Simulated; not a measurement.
## Notes on LiBr

```
Li Br
1.0
     0.00000    2.71652    2.71652
     2.71652    0.00000    2.71652
     2.71652    2.71652    0.00000
Li Br
1 1
Direct
  0.00000 0.00000 0.00000
  0.50000 0.50000 0.50000
```

Single point with PBE, no spin polarisation. Cutoff 420 eV, PAW datasets, 8×8×8 Γ-centred k mesh, methfessel-paxton filling (width 0.1378 eV).

Q: Is the cell too large or too small?

A: The pressure is 1.2 GPa (compression positive), so with the atoms held at these fractions the cell would first expand.

Q: What do density and ELF say about some of the short contacts?

A: Li–Br at 2.72 Å: least valence density 0.07 e/Å³ and ELF 0.02 there, a closed-shell (ionic or weak) contact. Both are smooth PAW fields, read partly inside the augmentation spheres.

Q: Are the atoms at rest?

A: The forces vanish by the symmetry of the sites.

Q: What is the band gap?

A: The gap is 5.10 eV, indirect (the least direct gap found is 5.11 eV). A semilocal functional usually gives too small a gap.

Origin: a known structure type with other elements, at an estimated volume, so it need not be a known compound.

Time and hardware: the run behind this (2 atoms in its input, 3 SCF iterations) took 10 s (wall time) on one thread (processor not recorded). The program was a development build.
